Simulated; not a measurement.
Level of theory: DFT PBE, scalar-relativistic, plane waves, PAW. All cells share a 420 eV cutoff and Γ-centred k meshes spaced at most about 0.3 Å⁻¹ (about 0.25 or finer for metals, 2π included). No spin polarisation.

These are static total energies at zero pressure.

Two forms of SnW₂ were relaxed alike.

A.

```yaml
crystal:
  lattice:
    - [4.27397, 0.00000, 0.00000]
    - [0.00000, 4.27397, 0.00000]
    - [0.00000, 0.00000, 6.58489]
  atoms:
    - { symbol: Sn, position: [0.50000, 0.00000, 0.32570] }
    - { symbol: Sn, position: [0.00000, 0.50000, 0.67430] }
    - { symbol: W, position: [0.00000, 0.00000, 0.00000] }
    - { symbol: W, position: [0.50000, 0.50000, 0.00000] }
    - { symbol: W, position: [0.50000, 0.00000, 0.76278] }
    - { symbol: W, position: [0.00000, 0.50000, 0.23722] }
```

B.

```yaml
crystal:
  lattice:
    - [-1.66573, 1.66573, 4.75655]
    - [1.66573, -1.66573, 4.75655]
    - [1.66573, 1.66573, -4.75655]
  atoms:
    - { symbol: Sn, position: [0.00000, 0.00000, 0.00000] }
    - { symbol: W, position: [0.67799, 0.67799, 0.00000] }
    - { symbol: W, position: [0.32201, 0.32201, 0.00000] }
```

Problem. Which form is favoured at zero pressure, and by what margin per atom?

Solution. A is lower, by 15 meV/atom. A has the Cu2Sb type, space group P4/nmm (No. 129), 20.0 Å³/atom and no gap on its mesh; B has the MoSi2 (C11b) type, space group I4/mmm (No. 139), 17.6 Å³/atom and no gap. Counting all near atoms (those within 1.25 times the shortest distance at each site; a plus sign parts nearer from farther groups; a slash parts the counts of unlike sites), A has Sn 9, W 9/4+8 and B has Sn 14, W 14. The lower one is the more open, so pressure narrows the difference. Even the lower one lies +0.46 eV/atom against the reference forms of the elements (uncorrected), so neither is stable at this level. In A, Sn has 9 W at 2.88–3.08 Å; W on a site of symmetry -4m2 is surrounded by 4 W at 2.65 Å, 4 W at 3.02 Å and 4 Sn at 3.03 Å; W on a site of symmetry 4mm has 4 W at 2.65 Å, 1 Sn at 2.88 Å and 4 Sn at 3.08 Å. In B, around Sn lie 10 W at 2.90–3.06 Å and 4 Sn at 3.33 Å; W is surrounded by 4 W at 2.73 Å, 5 Sn at 2.90–3.06 Å and 5 W at 3.33–3.39 Å. Both come from invented guesses.

The k mesh leaves some 4 meV/atom of noise in the energy of each metallic cell. These runs have no spin–orbit coupling, which can matter for W. Cells relaxed within their symmetry can be saddle points.
